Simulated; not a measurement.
# ZnCdSe2: the cell at several levels of theory

Cell and atoms of an ordered 4-atom cell of ZnCdSe2 on the wurtzite lattice (P3m1) are relaxed in turn with PBE and r2SCAN. This is a trial cell built on a prototype, not taken from a measured structure, and it needn't be the compound's ground state.

Code: an electronic-structure code. PAW datasets, plane waves, zero pressure. Computed, not measured; no magnetism was allowed, and the structure may never have been made.

## 1. Starting point

This is the cell as the run starts from it, not yet at rest; its lengths are not the crystal's.

The symmetry is P3m1 (No. 156, trigonal); a = 4.002 Å, c = 6.535 Å in the conventional setting, 22.66 Å³ an atom. Near Zn stand 4 Se at 2.45 Å; near Cd stand 4 Se at 2.45 Å; near Se stand 3 Cd at 2.45 Å and 1 Zn at 2.45 Å; near Se stand 3 Zn at 2.45 Å and 1 Cd at 2.45 Å.

As a file:

```cif
data_structure
_symmetry_space_group_name_H-M 'P3m1'
_symmetry_Int_Tables_number 156
_cell_length_a 4.0021
_cell_length_b 4.0021
_cell_length_c 6.5355
_cell_angle_alpha 90.000
_cell_angle_beta 90.000
_cell_angle_gamma 120.000
_cell_volume 90.66
loop_
_atom_site_label
_atom_site_type_symbol
_atom_site_symmetry_multiplicity
_atom_site_Wyckoff_symbol
_atom_site_fract_x
_atom_site_fract_y
_atom_site_fract_z
_atom_site_occupancy
Zn1 Zn 1 b 0.33333 0.66667 0.00000 1
Cd1 Cd 1 c 0.66667 0.33333 0.50000 1
Se1 Se 1 b 0.33333 0.66667 0.37500 1
Se2 Se 1 c 0.66667 0.33333 0.87500 1
```

## 2. Relaxation with PBE

The input, input.yaml:

```yaml
crystal:
  lattice:
    - [4.0021396411, 0.0, 0.0]
    - [-2.0010698205, 3.4659545987, 0.0]
    - [0.0, 0.0, 6.5354940339]
  atoms:
    - { symbol: Zn, position: [0.3333333333, 0.6666666667, 0.0] }
    - { symbol: Cd, position: [0.6666666667, 0.3333333333, 0.5] }
    - { symbol: Se, position: [0.3333333333, 0.6666666667, 0.375] }
    - { symbol: Se, position: [0.6666666667, 0.3333333333, 0.875] }
kpoints:
  mp_grid: { grid: [6, 6, 4] }
hamiltonian:
  xc: pbe
scf:
  occupations: { method: fermi_dirac, width: 0.02 }
relax:
  f_tol: 0.005
  cell: {}
```

Command:

```
> dft run input.yaml --threads 2 --pin off --max-ram 2211MiB --backend cpu --events-out ev --progress --plain --runs-dir out
```

After this run come: r2SCAN: cell and atoms.

Before running it: what results should come out? Wanted: for each run, a; c; volume; space group; SCF geometries.

The runs gave:

```
 level  a (Å)  c (Å)  volume (Å³/atom)  space group  SCF geometries
   PBE  4.205  6.946            26.586         P3m1               6
r2SCAN  4.154  6.882            25.716         P3m1               5
```

The first relaxation changed the volume by +17.3 % from the start. The volume runs from r2SCAN (least) to PBE (most), a spread of 3.4 %, or 1.1 % in length if all axes shared it alike.

Wall-clock times with 4 atoms in the input: PBE relaxation, 41 s; r2SCAN relaxation, 90 s. They ran on 2 threads of Arm Neoverse N1. The times give a sense of scale, and aren't a controlled comparison. The hosts were shared, and the program was a development build.
